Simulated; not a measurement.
## NdAs under pressure: a rough estimate

All numbers below come from DFT PBE, scalar-relativistic, plane waves, PAW, and for the lanthanide a 4f-in-core norm-conserving potential. Each cell gets a short relaxation within its symmetry: 660 eV, a coarse mesh through Γ, smearing of 0.2 eV, at most 16 steps to 0.08 eV/Å and 0.8 GPa. No spin polarisation. Energies are free energies per atom, good to about 0.1 eV/atom between metallic cells, end volumes are rough, and groups of ends are read at 0.1 Å.

Two ends of a structure screen for NdAs. The first is the lowest, with the structure into which a cell as deposited in COD relaxes. Coordination counts As atoms around Nd (those within 1.25 times the shortest such distance or 1.15 times the sum of covalent radii, 1.27 where that leaves under three).

```
                                   structure       space group         conventional cell  coordination  V (Å³/atom)  ΔE (eV/atom)
                              rock salt type   Fm-3m (No. 225)               a = 6.034 Å          Nd 6         27.5          0.00
tetragonally distorted caesium chloride type  P4/mmm (No. 123)  a = 3.838 Å, c = 3.308 Å          Nd 8         24.4          0.44
```

Question: At roughly what pressure does the tetragonally distorted caesium chloride type overtake the rock salt type in enthalpy, if compression is neglected?

Answer: With H = E + PV and fixed volumes, the enthalpies cross at P = ΔE/ΔV = 0.44 eV / (27.5 − 24.4) Å³ = 0.1419 eV/Å³, and with 1 eV/Å³ = 160.2 GPa that is about 23 GPa. An error of 0.10 eV/atom in ΔE would move it by 5.2 GPa. Both forms shrink under load, the more open one usually more, so the true crossing tends to lie higher. By the same rule 1 other dense end of the screen crosses at a like or lower pressure, so this needn't be the first transition.

The dense cell is held by its symmetry and can be a saddle point at zero pressure. Some structure types and database cells were kept out of the candidates from the start, so a known form may be missing.

The lanthanide is trivalent by construction, without f bands, f moments or other valences.

Run times: of two of the runs behind this (PBE cell relaxation; inputs of 2 to 4 atoms), the shorter needed 6.8 s of wall time and the longer 91 s, on one thread of Arm Neoverse V2. Launch command: `dft run input.yaml --threads 1 --pin off --max-ram 2816MiB --backend cpu --events-out ev --progress --plain --runs-dir out`. The hosts were shared, and the program was a development build.
